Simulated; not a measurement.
Theory: DFT PBE, scalar-relativistic, plane waves, PAW. Settings: cutoff 420 eV, Γ-centred meshes spaced at most about 0.3 Å⁻¹, and about 0.25 Å⁻¹ or finer for metals (2π included), Gaussian smearing. No spin polarisation.

These are static total energies at zero pressure.

Two relaxed structures of ZrGe5:

A.

```xyz
6
Lattice="3.1450 0.0000 0.0000 -1.5725 2.7236 0.0000 0.0000 0.0000 13.7746" Properties=species:S:1:pos:R:3 pbc="T T T"
Zr    0.0000    0.0000    0.0000
Ge    1.5725    0.9079   11.5080
Ge    0.0000    0.0000    9.2455
Ge    1.5725    0.9079    6.8873
Ge    0.0000    0.0000    4.5290
Ge    1.5725    0.9079    2.2666
```

B.

```xyz
6
Lattice="5.1514 0.0000 0.0000 -2.5757 4.4613 0.0000 0.0000 0.0000 4.9172" Properties=species:S:1:pos:R:3 pbc="T T T"
Zr    0.0000    0.0000    0.0000
Ge    3.5424    0.0000    2.4586
Ge   -1.7712    3.0678    2.4586
Ge    0.8045    1.3935    2.4586
Ge    0.0000    2.9742    0.0000
Ge    2.5757    1.4871    0.0000
```

Task: Which arrangement of the elements on these sites is preferred, and by what margin?

Result: B is lower, by 140 meV/atom. The two share one framework of sites and differ in which element sits where. A has Zr and Ge ordered on hcp sites, space group P-6m2 (No. 187), 19.7 Å³/atom and no gap on its mesh; B has Zr and Ge ordered on hcp sites, space group P-62m (No. 189), 18.8 Å³/atom and no gap. Counting Ge atoms around Zr (those within 1.25 times the shortest such distance or 1.15 times the sum of covalent radii, 1.27 where that leaves under three), A has Zr 6 and B has Zr 12. The denser one is the lower, and pressure would at first widen the difference. In A, Zr is surrounded by 6 Ge at 2.90 Å and 6 Zr at 3.14 Å; Ge on a site of symmetry 3m has 3 Ge at 2.90 Å, 3 Zr at 2.90 Å and 6 Ge at 3.14 Å; around Ge on a second site of symmetry 3m lie 12 Ge at 2.90–3.14 Å; 1 more site not described. In B, Zr is surrounded by 12 Ge at 2.94–2.97 Å; Ge on a site of symmetry m2m is surrounded by 2 Ge at 2.79 Å, 2 Zr at 2.94 Å and 8 Ge at 3.03–3.07 Å; Ge on a site of symmetry -6 has 9 Ge at 2.97–3.03 Å and 3 Zr at 2.97 Å. Both come from invented guesses.

Cells relaxed within their symmetry can be saddle points.
